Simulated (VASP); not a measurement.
From VASP inputs to the unnamed code: Mg2Sn (strained antifluorite)

INCAR

```
SIGMA = 0.02
ENCUT = 520
LREAL = .FALSE.
LASPH = .TRUE.
ISIF = 2
NBANDS = 16
LCHARG = .FALSE.
LWAVE = .FALSE.
GGA = PE
EDIFF = 1E-7
NSW = 0
IBRION = -1
PREC = Accurate
ISMEAR = -1
NELM = 120
```

KPOINTS

```
KPOINTS created by Atomic Simulation Environment
0
Gamma
6 6 6
0 0 0
```

KPOINTS_OPT

```
special points
7
Reciprocal
0.0000000000 0.0000000000 0.0000000000 1
0.5000000000 0.0000000000 0.5000000000 1
0.6250000000 0.2500000000 0.6250000000 1
0.3750000000 0.3750000000 0.7500000000 1
0.5000000000 0.5000000000 0.5000000000 1
0.5000000000 0.2500000000 0.7500000000 1
0.5000000000 0.5000000000 0.0000000000 1
```

POSCAR

```
Sn Mg
 1.0000000000000000
     0.0000000000000000    3.3799352820999999    3.2785372235999999
     3.3799352820999999    0.0000000000000000    3.2785372235999999
     3.3799352820999999    3.3799352820999999    0.0000000000000000
 Sn  Mg
   1   2
Cartesian
  0.0000000000000000  0.0000000000000000  0.0000000000000000
  1.6899676410499997  1.6899676410499997  1.6392686117999999
  5.0699029231499990  5.0699029231499990  4.9178058353999994
```

VASP ran with the recommended PBE PAW datasets (18 valence electrons in the cell).

Q: Write an unnamed-code input for this cell and level of theory.

A: 

```yaml
crystal:
  lattice:
    - [0.0, 3.3799352821, 3.2785372236]
    - [3.3799352821, 0.0, 3.2785372236]
    - [3.3799352821, 3.3799352821, 0.0]
  atoms:
    - { symbol: Sn, position: [0.0, 0.0, 0.0] }
    - { symbol: Mg, position: [0.25, 0.25, 0.25] }
    - { symbol: Mg, position: [0.75, 0.75, 0.75] }
kpoints:
  mp_grid: { grid: [6, 6, 6] }
  band_path:
    path:
      - [0.0, 0.0, 0.0]
      - [0.5, 0.0, 0.5]
      - [0.625, 0.25, 0.625]
      - [0.375, 0.375, 0.75]
      - [0.5, 0.5, 0.5]
      - [0.5, 0.25, 0.75]
      - [0.5, 0.5, 0.0]
    npoints: 1
hamiltonian:
  xc: pbe
scf:
  occupations: { method: fermi_dirac, width: 0.02 }
  n_extra_bands: 4
output:
  forces: true
  stress: true
  eigenvalues: true
  write_density: true
  write_potential: true
  elf: true
  volumetric_format: npy
```

Other inputs would serve too.

|  | VASP | unnamed code |
| --- | --- | --- |
| gap between bands v and c | -0.40 eV (bands overlap: a metal) | -0.39 eV (bands overlap: a metal) |
| least direct gap | 1.50 eV | 1.50 eV |
| pressure | 2.4 GPa | 2.5 GPa |

Each program uses its own PAW datasets. VASP's cell holds 18 valence electrons and the unnamed code's 34. The unnamed code's stress includes a Pulay correction; VASP's doesn't.

The PBE single point behind this (3 atoms in its input) took 33 s on one MPI rank of Intel Xeon Platinum 8488C. The command was `mpirun -np 1 vasp_std`. The host was shared, so the time is rough.
